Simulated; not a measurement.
input.yaml

```yaml
crystal:
  lattice:
    - [-1.6907859149, 1.6907859149, 1.6907859149]
    - [1.6907859149, -1.6907859149, 1.6907859149]
    - [1.6907859149, 1.6907859149, -1.6907859149]
  atoms:
    - { symbol: Ge, position: [0.0, 0.0, 0.0] }
hamiltonian:
  xc: pbe
  pseudopotentials:
    kind: paw_fr
    paw:
      Ge: "pseudopotentials/Ge.paw"
basis:
  ecutwfc: 420
  fft_grid_basis: typed
kpoints:
  mp_grid: { grid: [13, 13, 13], shift: [0, 0, 0] }
magnetization:
  noncollinear: true
  spin_orbit: true
scf:
  occupations: { method: fermi_dirac, width: 0.1 }
```

Output

```
Engine: dft, x86_64-unknown-linux-gnu
Pseudopotentials: kind: paw_fr
Pseudopotential: Ge, paw_fr, valence charge 14, recommended cutoff 420 eV (normal) 
Functional definition: PBE
  parameter kappa = 0.804
  parameter beta = 0.06672455060314922
  exchange = pbe_x(kappa = kappa, mu = beta*pi^2/3)
  correlation = pbe_c(beta = beta)
non-collinear run that drives no moment, with spin-orbit: no starting moment large enough to seed its density (crystal.atoms[].spin), no starting occupations that ask for one, no magnetisation constraint and no magnetic field, so the semilocal B_xc is pinned to zero
Crystal: 1 atoms, lattice volume = 19.334 Å³
Basis set: ecut = 420 eV, 369 PW (Γ)
Bands: 22, of which v1, the nominal top of the filled ones, is band 14 counted from 1 (13 counted from 0)
Symmetry: 48 space group operations + 48 with time reversal
Magnetic group: BNS 229.141 (UNI 1643), of the structure as read, at distance tolerance 2.7e-5 Å
k-points: 84 of 2197
Projection manifold: j_resolved (fully-relativistic pseudo-atomic orbitals)
Non-local potential: Ge, projectors of the file, l = 0: 2, l = 1: 4, l = 2: 6, l = 3: 2
PAW form: soft (Blöchl's): semilocal exchange-correlation on the pseudo side does not see the compensation charge
PAW one-centre angular grid: Ge, 590 points (default); XC on 64 Gauss nodes
Initial density: superposition of atomic densities (chi_scale 0.1, normalization cell)
Initial wavefunctions: pseudopotential atomic-orbital guess
Functional: x = pbe(κ = 0.804, μ = 0.2195149727645171), c = pbe(β = 0.06672455060314922)
SCF iter   1: F=—  HF=-4294.760457 eV  |F-HF|=—  |Δ(HF+E_count)|=         —  Δρ=1.21e-2  dr2=2.60e-2  dr2_m=0.00e0 (ungated)  ethr=3.10e-3  |M|=0.00e0 ∫|m|=0.00e0 μB  |m|>n=0.0e0 m-floor=0.0e0 τ_xc=0.0e0  β_m=0.30  ⟨swp⟩=7.0  Hψ=5815  notcnv=0  defer=8
SCF iter   2: F=—  HF=-4294.754804 eV  |F-HF|=—  |Δ(HF+E_count)|=   5.65e-3  Δρ=8.13e-3  dr2=1.12e-2  dr2_m=0.00e0 (ungated)  ethr=1.86e-4  |M|=0.00e0 ∫|m|=0.00e0 μB  |m|>n=0.0e0 m-floor=0.0e0 τ_xc=0.0e0  β_m=0.57  ⟨swp⟩=1.2  Hψ=1284  notcnv=0  defer=122
SCF iter   3: F=—  HF=-4294.752459 eV  |F-HF|=—  |Δ(HF+E_count)|=   2.35e-3  Δρ=1.76e-3  dr2=2.48e-4  dr2_m=0.00e0 (ungated)  ethr=7.97e-5  |M|=0.00e0 ∫|m|=0.00e0 μB  |m|>n=0.0e0 m-floor=0.0e0 τ_xc=0.0e0  β_m=0.79  ⟨swp⟩=2.7  Hψ=1578  notcnv=0  defer=122
SCF iter   4: F=—  HF=-4294.752502 eV  |F-HF|=—  |Δ(HF+E_count)|=   4.25e-5  Δρ=8.58e-4  dr2=9.70e-5  dr2_m=0.00e0 (ungated)  ethr=1.77e-6  |M|=0.00e0 ∫|m|=0.00e0 μB  |m|>n=0.0e0 m-floor=0.0e0 τ_xc=0.0e0  β_m=0.66  ⟨swp⟩=2.0  Hψ=1417  notcnv=0  defer=122
SCF iter   5: F=—  HF=-4294.752367 eV  |F-HF|=—  |Δ(HF+E_count)|=   1.34e-4  Δρ=3.43e-4  dr2=1.03e-5  dr2_m=0.00e0 (ungated)  ethr=6.93e-7  |M|=0.00e0 ∫|m|=0.00e0 μB  |m|>n=0.0e0 m-floor=0.0e0 τ_xc=0.0e0  β_m=0.76  ⟨swp⟩=2.0  Hψ=1417  notcnv=0  defer=122
SCF iter   6: F=—  HF=-4294.752366 eV  |F-HF|=—  |Δ(HF+E_count)|=   1.48e-6  Δρ=1.33e-4  dr2=1.61e-6  dr2_m=0.00e0 (ungated)  ethr=7.34e-8  |M|=0.00e0 ∫|m|=0.00e0 μB  |m|>n=0.0e0 m-floor=0.0e0 τ_xc=0.0e0  β_m=0.88  ⟨swp⟩=2.0  Hψ=1411  notcnv=0  defer=122
SCF iter   7: F=-4294.752365 eV  HF=-4294.752365 eV  |F-HF|=3.74e-8  |Δ(HF+E_count)|=   7.11e-7  Δρ=1.92e-5  dr2=3.35e-8  dr2_m=0.00e0 (ungated)  ethr=7.14e-10  |M|=0.00e0 ∫|m|=0.00e0 μB  |m|>n=0.0e0 m-floor=0.0e0 τ_xc=0.0e0  ⟨swp⟩=1.4  Hψ=2668  notcnv=0
SCF 1 converged in 7 iterations: F = -4294.752365 eV  dr2 = 3.35e-8
SCF converged after 7 iterations
Magnetization: |M| = 0.0000 μB,  M = (+0.0000, +0.0000, +0.0000) μB
Absolute magnetization: 0.0000 μB (∫|m|)
  site 0: m = (+0.0000, +0.0000, +0.0000) μB, |m| = 0.0000 μB  (R = 1.21 Å)
Free energy (F): -4294.752365 eV
Harris-Foulkes:  -4294.752365 eV  (|F-HF|=3.74e-8)
Internal energy: -4294.732654 eV  (E = F + TS)
E sigma→0 (E₀):  -4294.742510 eV
Entropy (-TS):   -0.019711 eV (-19.711 meV/atom)
Fermi energy:    10.706879 eV
--- Per-component energies (eV) ---
  E_band       = -117.650745
  E_kinetic    = 109.909266
  E_local      = -2146.170073  (includes V_loc(G=0)·N_el)
  E_nonlocal   = 415.069046
  E_hartree    = 936.940555
  E_xc         = -75.479699
  E_vxc        = -64.343442  (∫ρ·V_xc dr)
  E_paw        = -2016.311858  (= ΣΔE_a)
  E_vpaw       = -305.985749  (= ΣTr[D̂ρ^β])
  E_aug_tail   = 0.000252  (compensation charges beyond the density's cutoff)
  E_ewald      = -1518.690143
  E_smearing   = -0.019711  (= −TS)
  E_closure    = 0.000000  (closes the sum)
  Σ components = -4294.752365   (vs F -4294.752365, Δ=0.00e0)
```

Launched by

```sh
dft run input.yaml --threads 1 --pin off --max-ram 3584MiB --backend cpu --events-out ev --progress --plain --runs-dir out
```

On 1 thread of Intel(R) Xeon(R) Platinum 8259CL CPU @ 2.50GHz (Skylake/Cascade Lake) (shared host) this took about 7.1 s of wall time and 6.5 s of CPU time.
